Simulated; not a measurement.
**128-atom supercell of rocksalt KCl**

Wanted: energy, pressure and frontier levels of the defect-free cell (PBEsol, HSE06 and r²SCAN).

All numbers are computed with an electronic-structure code (PAW, plane waves).

### 1 The starting cell

128 atoms (64 Cl, 64 K); a = 17.660 Å, b = 17.660 Å, c = 17.660 Å, α = 60.00°, β = 60.00°, γ = 60.00°.

Plan of the steps: (2) PBEsol cell relaxation at the single k point (½, ½, ½), on 1 × NVIDIA GB300 with 8 threads of Arm Neoverse-V2; (3) HSE06 single point at the Γ point alone, on 1 × NVIDIA GB300 with 8 threads of Arm Neoverse-V2; (4) r²SCAN single point at the Γ point alone, on 1 × NVIDIA GB300 with 8 threads of Arm Neoverse-V2.

### 2 Relaxing cell and atoms with PBEsol

in.yaml

```yaml
crystal:
  lattice:
    - [0.000000, 12.487268, 12.487268]
    - [12.487268, 0.000000, 12.487268]
    - [12.487268, 12.487268, 0.000000]
  atoms:
    - { symbol: Cl, position: [0.375000, 0.125000, 0.125000] }
    - { symbol: Cl, position: [0.875000, 0.125000, 0.125000] }
    - { symbol: Cl, position: [0.125000, 0.375000, 0.375000] }
    - { symbol: Cl, position: [0.375000, 0.625000, 0.125000] }
    - { symbol: Cl, position: [0.375000, 0.125000, 0.625000] }
    - { symbol: Cl, position: [0.625000, 0.375000, 0.375000] }
    - { symbol: Cl, position: [0.875000, 0.625000, 0.125000] }
    - { symbol: Cl, position: [0.875000, 0.125000, 0.625000] }
    - { symbol: Cl, position: [0.125000, 0.875000, 0.375000] }
    - { symbol: Cl, position: [0.125000, 0.375000, 0.875000] }
    - { symbol: Cl, position: [0.375000, 0.625000, 0.625000] }
    - { symbol: Cl, position: [0.625000, 0.875000, 0.375000] }
    - { symbol: Cl, position: [0.625000, 0.375000, 0.875000] }
    - { symbol: Cl, position: [0.875000, 0.625000, 0.625000] }
    - { symbol: Cl, position: [0.125000, 0.875000, 0.875000] }
    - { symbol: Cl, position: [0.625000, 0.875000, 0.875000] }
    - { symbol: Cl, position: [0.125000, 0.375000, 0.125000] }
    - { symbol: Cl, position: [0.375000, 0.125000, 0.375000] }
    - { symbol: Cl, position: [0.625000, 0.375000, 0.125000] }
    - { symbol: Cl, position: [0.875000, 0.125000, 0.375000] }
    - { symbol: Cl, position: [0.125000, 0.875000, 0.125000] }
    - { symbol: Cl, position: [0.125000, 0.375000, 0.625000] }
    - { symbol: Cl, position: [0.375000, 0.625000, 0.375000] }
    - { symbol: Cl, position: [0.625000, 0.875000, 0.125000] }
    - { symbol: Cl, position: [0.375000, 0.125000, 0.875000] }
    - { symbol: Cl, position: [0.625000, 0.375000, 0.625000] }
    - { symbol: Cl, position: [0.875000, 0.625000, 0.375000] }
    - { symbol: Cl, position: [0.875000, 0.125000, 0.875000] }
    - { symbol: Cl, position: [0.125000, 0.875000, 0.625000] }
    - { symbol: Cl, position: [0.375000, 0.625000, 0.875000] }
    - { symbol: Cl, position: [0.625000, 0.875000, 0.625000] }
    - { symbol: Cl, position: [0.875000, 0.625000, 0.875000] }
    - { symbol: Cl, position: [0.125000, 0.125000, 0.375000] }
    - { symbol: Cl, position: [0.375000, 0.375000, 0.125000] }
    - { symbol: Cl, position: [0.625000, 0.125000, 0.375000] }
    - { symbol: Cl, position: [0.875000, 0.375000, 0.125000] }
    - { symbol: Cl, position: [0.125000, 0.625000, 0.375000] }
    - { symbol: Cl, position: [0.375000, 0.875000, 0.125000] }
    - { symbol: Cl, position: [0.125000, 0.125000, 0.875000] }
    - { symbol: Cl, position: [0.375000, 0.375000, 0.625000] }
    - { symbol: Cl, position: [0.625000, 0.625000, 0.375000] }
    - { symbol: Cl, position: [0.875000, 0.875000, 0.125000] }
    - { symbol: Cl, position: [0.625000, 0.125000, 0.875000] }
    - { symbol: Cl, position: [0.875000, 0.375000, 0.625000] }
    - { symbol: Cl, position: [0.125000, 0.625000, 0.875000] }
    - { symbol: Cl, position: [0.375000, 0.875000, 0.625000] }
    - { symbol: Cl, position: [0.625000, 0.625000, 0.875000] }
    - { symbol: Cl, position: [0.875000, 0.875000, 0.625000] }
    - { symbol: Cl, position: [0.125000, 0.125000, 0.125000] }
    - { symbol: Cl, position: [0.625000, 0.125000, 0.125000] }
    - { symbol: Cl, position: [0.125000, 0.625000, 0.125000] }
    - { symbol: Cl, position: [0.125000, 0.125000, 0.625000] }
    - { symbol: Cl, position: [0.375000, 0.375000, 0.375000] }
    - { symbol: Cl, position: [0.625000, 0.625000, 0.125000] }
    - { symbol: Cl, position: [0.625000, 0.125000, 0.625000] }
    - { symbol: Cl, position: [0.875000, 0.375000, 0.375000] }
    - { symbol: Cl, position: [0.125000, 0.625000, 0.625000] }
    - { symbol: Cl, position: [0.375000, 0.875000, 0.375000] }
    - { symbol: Cl, position: [0.375000, 0.375000, 0.875000] }
    - { symbol: Cl, position: [0.625000, 0.625000, 0.625000] }
    - { symbol: Cl, position: [0.875000, 0.875000, 0.375000] }
    - { symbol: Cl, position: [0.875000, 0.375000, 0.875000] }
    - { symbol: Cl, position: [0.375000, 0.875000, 0.875000] }
    - { symbol: Cl, position: [0.875000, 0.875000, 0.875000] }
    - { symbol: K, position: [0.000000, 0.000000, 0.000000] }
    - { symbol: K, position: [0.500000, 0.000000, 0.000000] }
    - { symbol: K, position: [0.000000, 0.500000, 0.000000] }
    - { symbol: K, position: [0.000000, 0.000000, 0.500000] }
    - { symbol: K, position: [0.250000, 0.250000, 0.250000] }
    - { symbol: K, position: [0.500000, 0.500000, 0.000000] }
    - { symbol: K, position: [0.500000, 0.000000, 0.500000] }
    - { symbol: K, position: [0.750000, 0.250000, 0.250000] }
    - { symbol: K, position: [0.000000, 0.500000, 0.500000] }
    - { symbol: K, position: [0.250000, 0.750000, 0.250000] }
    - { symbol: K, position: [0.250000, 0.250000, 0.750000] }
    - { symbol: K, position: [0.500000, 0.500000, 0.500000] }
    - { symbol: K, position: [0.750000, 0.750000, 0.250000] }
    - { symbol: K, position: [0.750000, 0.250000, 0.750000] }
    - { symbol: K, position: [0.250000, 0.750000, 0.750000] }
    - { symbol: K, position: [0.750000, 0.750000, 0.750000] }
    - { symbol: K, position: [0.000000, 0.000000, 0.250000] }
    - { symbol: K, position: [0.250000, 0.250000, 0.000000] }
    - { symbol: K, position: [0.500000, 0.000000, 0.250000] }
    - { symbol: K, position: [0.750000, 0.250000, 0.000000] }
    - { symbol: K, position: [0.000000, 0.500000, 0.250000] }
    - { symbol: K, position: [0.250000, 0.750000, 0.000000] }
    - { symbol: K, position: [0.000000, 0.000000, 0.750000] }
    - { symbol: K, position: [0.250000, 0.250000, 0.500000] }
    - { symbol: K, position: [0.500000, 0.500000, 0.250000] }
    - { symbol: K, position: [0.750000, 0.750000, 0.000000] }
    - { symbol: K, position: [0.500000, 0.000000, 0.750000] }
    - { symbol: K, position: [0.750000, 0.250000, 0.500000] }
    - { symbol: K, position: [0.000000, 0.500000, 0.750000] }
    - { symbol: K, position: [0.250000, 0.750000, 0.500000] }
    - { symbol: K, position: [0.500000, 0.500000, 0.750000] }
    - { symbol: K, position: [0.750000, 0.750000, 0.500000] }
    - { symbol: K, position: [0.000000, 0.250000, 0.000000] }
    - { symbol: K, position: [0.250000, 0.000000, 0.250000] }
    - { symbol: K, position: [0.500000, 0.250000, 0.000000] }
    - { symbol: K, position: [0.750000, 0.000000, 0.250000] }
    - { symbol: K, position: [0.000000, 0.750000, 0.000000] }
    - { symbol: K, position: [0.000000, 0.250000, 0.500000] }
    - { symbol: K, position: [0.250000, 0.500000, 0.250000] }
    - { symbol: K, position: [0.500000, 0.750000, 0.000000] }
    - { symbol: K, position: [0.250000, 0.000000, 0.750000] }
    - { symbol: K, position: [0.500000, 0.250000, 0.500000] }
    - { symbol: K, position: [0.750000, 0.500000, 0.250000] }
    - { symbol: K, position: [0.750000, 0.000000, 0.750000] }
    - { symbol: K, position: [0.000000, 0.750000, 0.500000] }
    - { symbol: K, position: [0.250000, 0.500000, 0.750000] }
    - { symbol: K, position: [0.500000, 0.750000, 0.500000] }
    - { symbol: K, position: [0.750000, 0.500000, 0.750000] }
    - { symbol: K, position: [0.250000, 0.000000, 0.000000] }
    - { symbol: K, position: [0.750000, 0.000000, 0.000000] }
    - { symbol: K, position: [0.000000, 0.250000, 0.250000] }
    - { symbol: K, position: [0.250000, 0.500000, 0.000000] }
    - { symbol: K, position: [0.250000, 0.000000, 0.500000] }
    - { symbol: K, position: [0.500000, 0.250000, 0.250000] }
    - { symbol: K, position: [0.750000, 0.500000, 0.000000] }
    - { symbol: K, position: [0.750000, 0.000000, 0.500000] }
    - { symbol: K, position: [0.000000, 0.750000, 0.250000] }
    - { symbol: K, position: [0.000000, 0.250000, 0.750000] }
    - { symbol: K, position: [0.250000, 0.500000, 0.500000] }
    - { symbol: K, position: [0.500000, 0.750000, 0.250000] }
    - { symbol: K, position: [0.500000, 0.250000, 0.750000] }
    - { symbol: K, position: [0.750000, 0.500000, 0.500000] }
    - { symbol: K, position: [0.000000, 0.750000, 0.750000] }
    - { symbol: K, position: [0.500000, 0.750000, 0.750000] }
kpoints:
  mp_grid: { grid: [1, 1, 1], shift: [0.5, 0.5, 0.5] }
hamiltonian:
  xc: pbesol
scf:
  occupations: { method: fermi_dirac, width: 0.01 }
relax:
  f_tol: 0.03
  max_steps: 80
  escape_saddle: false
  adjacent_minimum: "off"
  cell: { fix: [shape] }
output:
  forces: true
  eigenvalues: true
  populations: true
```

The runs that follow: Single point with HSE06; r²SCAN on the same atoms.

What does the calculation give? Wanted: for each run, top filled to lowest empty; energy; pressure.

**Answer**, as computed:

| level | time | k points | top filled to lowest empty (eV) | energy (eV/atom) | pressure (GPa) |
| --- | --- | --- | --- | --- | --- |
| PBEsol, relaxation | 7.2 s (GPU) | (½, ½, ½) | 5.55 | -1290.3706 | 0.00 |
| HSE06 | 2.8 min (GPU) | Γ | 6.59 | -1311.4411 | - |
| r²SCAN | 23 s (GPU) | Γ | 5.91 | -1315.2354 | - |

```
     quantity                                                                         value
   relaxation                                              2 recorded steps, 0.00 eV gained
largest shift                                                                        0.00 Å
 relaxed cell  a = 17.660 Å, b = 17.660 Å, c = 17.660 Å, α = 60.00°, β = 60.00°, γ = 60.00°
```

**What this shows.** The atoms kept their fractional positions, and energy and volume hardly changed. At the same k points, r²SCAN gives a spacing 0.68 eV smaller than the 6.59 eV of HSE06. The relaxation ran on other k points, so part of any difference from the later rows can come from the mesh. Against the measured gap of Cl64K64, 8.68 eV (a printed reference work, monograph), the HSE06 6.59 eV is off by -24.1 %. Other levels miss it by -32 % (r²SCAN). The calculated gaps hold no lattice vibrations or excitons. The HSE06 single point took about 7.3 times as long as the r²SCAN one on the same kind of device. With one k point the spacing samples only the states that fold onto it, so it can exceed the gap over the zone.

**Sources of the measured values.**

From a printed reference work, monograph, for a bulk crystal of Cl64K64: band gap 8.68 eV.
